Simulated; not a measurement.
Single run: MnO

input.yaml:

```yaml
crystal:
  lattice:
    - [0.0, 2.38093007, 2.38093007]
    - [2.38093007, 0.0, 2.38093007]
    - [2.38093007, 2.38093007, 0.0]
  atoms:
    - { symbol: Mn, position: [0.0, 0.0, 0.0], spin: 3.9 }
    - { symbol: O, position: [0.25, 0.25, 0.25] }
kpoints:
  mp_grid: { grid: [9, 9, 9], shift: [0, 0, 0] }
magnetization:
  spin_polarized: true
scf:
  occupations: { method: fermi_dirac }
hamiltonian:
  pseudopotentials: { kind: paw }
  xc: pbe
basis:
  ecutwfc: 420
output:
  forces: true
  stress: true
  eigenvalues: true
```

Launch command:

```bash
dft run input.yaml --threads 1 --pin off --max-ram 2560MiB --backend cpu --events-out ev --progress --plain --runs-dir out
```

Origin of the cell: a known structure type with other elements, at an estimated volume, so it need not be a known compound.

The smearing width isn't typed, so it takes its default of 0.1 eV.

Output (shortened):

```
SCF iter   1: F=—  HF=-4466.631817 eV  Δρ=1.39e-1  dr2=5.01e0  dr2_m=1.31e0  M=4.753 μB ∫|m|=4.753 μB
SCF iter   2: F=—  HF=-4466.298703 eV  Δρ=8.19e-2  dr2=1.28e0  dr2_m=6.69e-1  M=4.890 μB ∫|m|=4.890 μB  defer=10
SCF iter   3: F=—  HF=-4466.266579 eV  Δρ=2.55e-2  dr2=4.98e-1  dr2_m=4.55e-3  M=4.749 μB ∫|m|=4.749 μB  defer=10
SCF iter   4: F=—  HF=-4466.192027 eV  Δρ=9.25e-3  dr2=3.34e-2  dr2_m=8.71e-3  M=4.908 μB ∫|m|=4.908 μB  defer=18
SCF iter   5: F=—  HF=-4466.186603 eV  Δρ=3.20e-3  dr2=2.53e-3  dr2_m=6.73e-4  M=4.900 μB ∫|m|=4.900 μB  defer=29
SCF iter   6: F=—  HF=-4466.190846 eV  Δρ=2.08e-3  dr2=5.98e-4  dr2_m=8.39e-4  M=4.920 μB ∫|m|=4.920 μB  defer=29
SCF iter   7: F=—  HF=-4466.193749 eV  Δρ=1.45e-3  dr2=3.84e-4  dr2_m=1.96e-4  M=4.926 μB ∫|m|=4.926 μB  defer=29
SCF iter   8: F=—  HF=-4466.195224 eV  Δρ=1.40e-3  dr2=6.73e-4  dr2_m=7.35e-5  M=4.940 μB ∫|m|=4.940 μB  defer=29
SCF iter   9: F=—  HF=-4466.195078 eV  Δρ=4.41e-4  dr2=4.46e-5  dr2_m=1.80e-5  M=4.940 μB ∫|m|=4.940 μB  defer=29
SCF iter  10: F=—  HF=-4466.195130 eV  Δρ=1.28e-4  dr2=1.72e-6  dr2_m=1.92e-6  M=4.940 μB ∫|m|=4.940 μB  defer=29
SCF iter  11: F=—  HF=-4466.195131 eV  Δρ=7.95e-6  dr2=9.32e-9  dr2_m=5.21e-9  M=4.940 μB ∫|m|=4.940 μB  defer=29
SCF iter  12: F=-4466.195131 eV  HF=-4466.195131 eV  Δρ=2.35e-6  dr2=1.31e-9  dr2_m=4.21e-10  M=4.940 μB ∫|m|=4.940 μB
SCF 1 converged in 12 iterations: F = -4466.195131 eV  dr2 = 1.31e-9
SCF converged after 12 iterations
Magnetization: 4.9403 μB (12.9701 up, 8.0299 down)
Absolute magnetization: 4.9403 μB (∫|ρ↑−ρ↓|, with the PAW one-centre terms)
Spin contamination: 0.0087 ħ² per cell (⟨S²⟩ above its minimum at these occupations)
Per-site moments (μB) at R_I (Å): [(3.923181, 0.850553), (0.217334, 0.850553)]
Free energy (F): -4466.195131 eV
Harris-Foulkes:  -4466.195131 eV  (|F-HF|=9.94e-10)
Internal energy: -4466.176179 eV  (E = F + TS)
E sigma→0 (E₀):  -4466.185655 eV
Entropy (-TS):   -0.018952 eV (-9.476 meV/atom)
Fermi energy:    10.336765 eV
--- Per-component energies (eV) ---
  E_band       = -311.644168
  E_kinetic    = 473.000735
  E_local      = -2621.443811  (includes V_loc(G=0)·N_el)
  E_nonlocal   = 301.550340
  E_hartree    = 1057.321662
  E_xc         = -184.164059
  E_vxc        = -235.198625  (∫ρ·V_xc dr)
  E_paw        = -1464.886168  (= ΣΔE_a)
  E_vpaw       = -344.200779  (= ΣTr[D̂ρ^β])
  E_aug_tail   = 0.002388  (compensation charges beyond the density's cutoff)
  E_ewald      = -2027.557265
  E_smearing   = -0.018952  (= −TS)
  Σ components = -4466.195131   (vs F -4466.195131, Δ=0.00e0)
--- Forces (eV/Å), atoms counted from 1 ---
  atom   1  Mn     0.000000    -0.000000     0.000000
  atom   2  O      0.000000    -0.000000     0.000000
  max |Σ_I F_I| component: 9.71e-17 eV/Å
--- Stress (GPa, compression-positive) ---
        2.146109      -0.000000      -0.000000
        0.000000       2.146109       0.000000
       -0.000000       0.000000       2.146109
  P = ⅓ Tr σ = 2.1461 GPa (21.461 kbar)
```

Caveats: one start, so the magnetic state may not be the lowest.

The run took 4.4 s on 1 thread of Arm Neoverse V2, with other jobs on the host, peak memory 0.3 GiB, from the program's own first density.
